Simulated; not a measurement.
**What DFT gives for LuBi$_{2}$BrO$_{4}$**

```xyz
8
Lattice="3.8765 0.0000 0.0000 0.0000 3.8765 0.0000 0.0000 0.0000 9.1265" Properties=species:S:1:pos:R:3 pbc="T T T"
O     1.9382    0.0000    7.7301
O     0.0000    1.9382    7.7301
O     1.9382    0.0000    1.3964
O     0.0000    1.9382    1.3964
Br    0.0000    0.0000    4.5632
Lu    0.0000    0.0000    0.0000
Bi    1.9382    1.9382    6.6304
Bi    1.9382    1.9382    2.4961
```

Method: PBE, no spin polarisation; PAW, plane waves to 420 eV, 7×7×3 Γ-centred mesh, fermi-dirac occupations (width 0.1 eV), atoms fixed.

Problem. Which atom feels the largest force, and which way?

Solution. The largest is on O2 (and as large on other atoms): 0.61 eV/Å, components (0.00, 0.00, 0.61). It makes 120° with the line to a nearest neighbour, Bi7 at 2.23 Å.

Problem. Which element gives electrons and which takes them?

Solution. Bader charges in e: Lu +2.21, Bi +1.78, Br -0.69, O -1.27. In the mean Lu gives up most and O takes most.

Problem. What do density and ELF say about some of the short contacts?

Solution. O–Bi at 2.23 Å: least valence density 0.56 e/Å³ and ELF 0.25 there. O–Lu at 2.39 Å: least valence density 0.33 e/Å³ and ELF 0.14 there. Br–Bi at 3.43 Å: least valence density 0.10 e/Å³ and ELF 0.12 there, a closed-shell (ionic or weak) contact. Both are smooth PAW fields, read partly inside the augmentation spheres.

Problem. Is there a gap, and of what kind?

Solution. The gap is 1.32 eV, indirect (the least direct gap found is 1.73 eV). A semilocal functional usually gives too small a gap.

Problem. What is the character of the valence top and the conduction bottom?

Solution. Within 0.7 eV of the edges, the states project mainly on O p (66 %) and Br p (14 %) below the gap and on Bi p (71 %) above it.

Problem. Is it stable against the elements?

Solution. -1.93 eV an atom against the elements' usual phases (free molecules for gases, crystals otherwise, with no correction for O₂ or N₂), so it is bound against them; other compounds may still compete. Relaxing would lower it.

Problem. What does the stress say?

Solution. The pressure is 1.4 GPa (compression positive), so with the atoms held at these fractions the cell would first expand.

Origin: a known structure type with other elements, at an estimated volume, so it need not be a known compound. Caveats: no spin-orbit coupling, which can shift this gap by tenths of an eV.

The run behind this (8 atoms in its input) needed 72 s of wall time on one thread (processor not recorded). The program was a development build.
